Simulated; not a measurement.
Level of theory: DFT PBE, scalar-relativistic, plane waves, PAW. All cells share a 420 eV cutoff and Γ-centred k meshes spaced at most about 0.3 Å⁻¹ (about 0.25 or finer for metals, 2π included). No spin polarisation.

Temperature and zero-point effects are left out.

Question: Which of these relaxed structures of MgRe is the lowest in energy?
A.

Space group P-6m2 (No. 187). a = 2.801 Å, b = 2.801 Å, c = 4.727 Å, α = 90.00°, β = 90.00°, γ = 120.00°
```
atom  site  symmetry       x       y       z
  Mg    1a      -6m2  0.0000  0.0000  0.0000
  Re    1d      -6m2  0.3333  0.6667  0.5000
```

B.

Space group Fd-3m:1 (No. 227). a = 6.295 Å, b = 6.295 Å, c = 6.295 Å, α = 90.00°, β = 90.00°, γ = 90.00°
| atom | site | symmetry | x | y | z |
| --- | --- | --- | --- | --- | --- |
| Mg | 8a | -43m | 0.2500 | 0.2500 | 0.2500 |
| Re | 8b | -43m | 0.0000 | 0.0000 | 0.5000 |

C.

Space group R-3m:H (No. 166). a = 2.802 Å, b = 2.802 Å, c = 14.185 Å, α = 90.00°, β = 90.00°, γ = 120.00°
```
atom  site  symmetry       x       y       z
  Mg    3a       -3m  0.0000  0.0000  0.0000
  Re    3b       -3m  0.6667  0.3333  0.8333
```

Answer: B. The next of these, A, lies 208 meV/atom higher. Forms: B NaTl (B32) type, Fd-3m; A P-6m2; C CuPt (L1_1) type, R-3m. Counting all near atoms (those within 1.25 times the shortest distance at each site; a plus sign parts nearer from farther groups): B has Mg 8+6, Re 8+6; A has Mg 12, Re 12; C has Mg 12, Re 12. All come from invented guesses. Even the lowest of the cells shown lies +0.16 eV/atom against the elements.

For metals, differences of a few meV/atom aren't resolved. Spin–orbit coupling, which can matter for Re, is left out. Cells relaxed within their symmetry can be saddle points. Some structure types and database cells were kept out of the candidates from the start, so a known form may be missing.
